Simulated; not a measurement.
Theory: DFT PBE, scalar-relativistic, plane waves, PAW, and for the lanthanide a 4f-in-core norm-conserving potential. All cells share a 690 eV cutoff and Γ-centred k meshes spaced about 0.3 Å⁻¹ or finer (0.25 for metals, 2π included). Collinear spin where magnetic atoms keep a moment.

These are static total energies at zero pressure.

Two forms of HoCoN2 were relaxed alike.

A. (ferromagnetic moments up to 1.2 μB)

```cif
data_structure
_symmetry_space_group_name_H-M 'P4/mmm'
_symmetry_Int_Tables_number 123
_cell_length_a 3.7387
_cell_length_b 3.7387
_cell_length_c 3.2629
_cell_angle_alpha 90.000
_cell_angle_beta 90.000
_cell_angle_gamma 90.000
_cell_volume 45.61
loop_
_atom_site_label
_atom_site_type_symbol
_atom_site_symmetry_multiplicity
_atom_site_Wyckoff_symbol
_atom_site_fract_x
_atom_site_fract_y
_atom_site_fract_z
_atom_site_occupancy
Ho1 Ho 1 d 0.50000 0.50000 0.50000 1
Co1 Co 1 a 0.00000 0.00000 0.00000 1
N1 N 2 f 0.50000 0.00000 0.00000 1
```

B. (ferromagnetic moments up to 0.9 μB)

```cif
data_structure
_symmetry_space_group_name_H-M 'I4mm'
_symmetry_Int_Tables_number 107
_cell_length_a 3.8106
_cell_length_b 3.8106
_cell_length_c 7.8681
_cell_angle_alpha 90.000
_cell_angle_beta 90.000
_cell_angle_gamma 90.000
_cell_volume 114.25
loop_
_atom_site_label
_atom_site_type_symbol
_atom_site_symmetry_multiplicity
_atom_site_Wyckoff_symbol
_atom_site_fract_x
_atom_site_fract_y
_atom_site_fract_z
_atom_site_occupancy
Ho1 Ho 2 a 0.50000 0.50000 0.30988 1
Co1 Co 2 a 0.00000 0.00000 0.16126 1
N1 N 4 b 0.50000 0.00000 0.16548 1
```

Question: Which would you expect to be lower, and how large is the difference?

Answer: A is lower, by 0.34 eV/atom. A has space group P4/mmm (No. 123), 11.4 Å³/atom and no gap on its mesh; B has space group I4mm (No. 107), 14.3 Å³/atom and no gap. Counting N atoms around Co and Ho (those within 1.25 times the shortest such distance or 1.15 times the sum of covalent radii, 1.27 where that leaves under three), A has Ho 8, Co 4 and B has Ho 4, Co 4. The denser one is the lower, and pressure would at first widen the difference. Both come from trial cells of a structure search.

Another magnetic order may lie lower. Cells relaxed within their symmetry can be saddle points.

The lanthanide is trivalent by construction, without f bands, f moments or other valences.

Of two of the runs behind this (PBE cell relaxation; inputs of 4 atoms), the shorter needed 3.5 min of wall time and the longer 15 min, on one thread of Arm Neoverse V1. Launch command: `dft run input.yaml --threads 1 --pin off --max-ram 2816MiB --backend cpu --events-out ev --progress --plain --runs-dir out`. The hosts were shared with other jobs. The program was a development build.
